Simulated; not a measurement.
An input:

```yaml
crystal:
  lattice:
    - [3.2162540837, 0.0, 0.0]
    - [-1.6081270418, 2.7853577416, 0.0]
    - [0.0, 0.0, 5.2290504425]
  atoms:
    - { symbol: Mg, position: [0.3333333333, 0.6666666667, 0.25] }
    - { symbol: Mg, position: [0.6666666667, 0.3333333333, 0.75] }
hamiltonian:
  xc: blyp
  pseudopotentials:
    kind: paw
    paw:
      Mg: "pseudopotentials/Mg.paw"
basis:
  ecutwfc: 420
  fft_grid_basis: typed
kpoints:
  mp_grid: { grid: [18, 18, 10], shift: [0, 0, 0] }
magnetization:
  spin_polarized: false
scf:
  occupations: { method: fermi_dirac, width: 0.1 }
```

Output

```
Engine: dft, x86_64-unknown-linux-gnu
Pseudopotentials: kind: paw
Pseudopotential: Mg, paw, valence charge 10, recommended cutoff 420 eV (normal) 
Functional definition: BLYP
  parameter beta = 0.0042
  parameter a = 0.04918
  parameter b = 0.132
  parameter c = 0.2533
  parameter d = 0.349
  exchange = b88_x(beta = beta)
  correlation = lyp_c(a = a, b = b, c = c, d = d)
Crystal: 2 atoms, lattice volume = 46.844 Å³
Basis set: ecut = 420 eV, 941 PW (Γ), exchange–correlation on 48×48×72 points (8 copies of the dense FFT grid, shifted against one another)
Bands: 14, of which v1, the nominal top of the filled ones, is band 10 counted from 1 (9 counted from 0)
Symmetry: 24 space group operations
Space group: P63/mmc (ITA 194), of the structure as read, at distance tolerance 3.6e-5 Å
k-points: 222 of 3240
Non-local potential: Mg, projectors of the file, l = 0: 3, l = 1: 2, l = 2: 1
PAW form: soft (Blöchl's): semilocal exchange-correlation on the pseudo side does not see the compensation charge
PAW frozen core: Mg, regenerated for the run's functional, and the local potential with it (the file was generated under x = pbe(κ = 0.804, μ = 0.2195149727645171), c = pbe(β = 0.06672455060314922))
PAW one-centre angular grid: Mg, 110 points (default); XC on 64 Gauss nodes
Initial density: superposition of atomic densities (neutral atoms: chi_scale 0, normalization atom), corrected by the library's trained network
Initial wavefunctions: pseudopotential atomic-orbital guess
Functional: x = b88, c = lyp
SCF iter   1: F=—  HF=-3853.542648 eV  |F-HF|=—  |Δ(HF+E_count)|=         —  Δρ=2.98e-3  dr2=5.44e-3  ethr=1.77e-3  ⟨swp⟩=5.0  Hψ=15966  notcnv=0
SCF iter   2: F=—  HF=-3853.542577 eV  |F-HF|=—  |Δ(HF+E_count)|=   7.06e-5  Δρ=2.20e-3  dr2=3.09e-3  ethr=2.72e-5  ⟨swp⟩=1.1  Hψ=4916  notcnv=0
SCF iter   3: F=—  HF=-3853.543236 eV  |F-HF|=—  |Δ(HF+E_count)|=   6.59e-4  Δρ=6.25e-4  dr2=2.80e-4  ethr=1.55e-5  ⟨swp⟩=1.1  Hψ=3142  notcnv=0
SCF iter   4: F=—  HF=-3853.543374 eV  |F-HF|=—  |Δ(HF+E_count)|=   1.38e-4  Δρ=6.19e-4  dr2=5.92e-5  ethr=1.40e-6  ⟨swp⟩=2.0  Hψ=5350  notcnv=0
SCF iter   5: F=—  HF=-3853.543289 eV  |F-HF|=—  |Δ(HF+E_count)|=   8.40e-5  Δρ=1.02e-4  dr2=1.81e-6  ethr=2.96e-7  ⟨swp⟩=2.0  Hψ=5300  notcnv=0
SCF iter   6: F=-3853.543302 eV  HF=-3853.543302 eV  |F-HF|=7.53e-9  |Δ(HF+E_count)|=   1.26e-5  Δρ=3.93e-6  dr2=3.79e-9  ethr=5.00e-10  ⟨swp⟩=1.0  Hψ=9341  notcnv=0
SCF 1 converged in 6 iterations: F = -3853.543302 eV  dr2 = 3.79e-9
SCF converged after 6 iterations
Free energy (F): -3853.543302 eV
Harris-Foulkes:  -3853.543302 eV  (|F-HF|=7.53e-9)
Internal energy: -3853.514714 eV  (E = F + TS)
E sigma→0 (E₀):  -3853.529008 eV
Entropy (-TS):   -0.028588 eV (-14.294 meV/atom)
Fermi energy:    5.924517 eV
--- Per-component energies (eV) ---
  E_band       = -715.829531
  E_kinetic    = 149.857045
  E_local      = -3251.095200  (includes V_loc(G=0)·N_el)
  E_nonlocal   = 184.406645
  E_hartree    = 1165.169360
  E_xc         = -55.034264
  E_vxc        = -71.269094  (∫ρ·V_xc dr)
  E_paw        = -593.270122  (= ΣΔE_a)
  E_vpaw       = -58.066435  (= ΣTr[D̂ρ^β])
  E_aug_tail   = -0.000002  (compensation charges beyond the density's cutoff)
  E_ewald      = -1453.552656
  E_core_change = 0.004480  (= ΣΔE_core)
  E_smearing   = -0.028588  (= −TS)
  E_closure    = -0.000000  (closes the sum)
  Σ components = -3853.543302   (vs F -3853.543302, Δ=0.00e0)
```

Run time: a run of the calculation behind this (2 atoms in its input) took 0.74 s of wall time on 4 threads (processor not recorded). The program was a development build.
